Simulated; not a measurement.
**A decomposition energy, worked out: Te3Pb5Se2**

The calculation used an electronic-structure code, DFT PBE, scalar-relativistic, plane waves, PAW. All cells share a 420 eV cutoff and Γ-centred k meshes spaced at most about 0.3 Å⁻¹ (2π included). No spin polarisation.

Formation energies are uncorrected and refer to the elements' standard structures at the same level.

These are static total energies at zero pressure. These runs have no spin–orbit coupling, which can matter for Pb and Te. The reference forms of Se and Te are held partly by dispersion forces, which this level lacks.

A trial structure of Te3Pb5Se2 (reached from: Te and Se ordered on rock salt sites; relaxed: space group I4/mmm (No. 139), a = 4.560 Å, c = 32.098 Å) has a formation energy of -0.452 eV/atom. At its composition the lowest mixture among the elements and 6 reference phases computed alike (others may be missing) consists of these:

| phase | source | ΔE_f (eV/atom) |
| --- | --- | --- |
| PbSe (Fm-3m) | Materials Project | -0.565 |
| TePb (Fm-3m) | textbook type | -0.408 |

Q: Write the balanced decomposition and find its energy per atom, per formula unit and per mole of formula units.

A: Balancing Te, Pb and Se gives Te3Pb5Se2 → 2 PbSe + 3 TePb. The left side holds 10 atoms, and the products take 4/10 (PbSe) and 6/10 (TePb) of them. The mixture therefore lies at 4/10 × (-0.565) + 6/10 × (-0.408) = -0.471 eV/atom. The reaction energy is -0.471 − (-0.452) = -0.019 eV/atom. Times 10 atoms that is -0.190 eV per Te3Pb5Se2, and times 96.485 it is -18 kJ per mole of Te3Pb5Se2. Decomposition is downhill, so the trial structure is unstable against this mixture. A margin this small is within the errors of the functional.
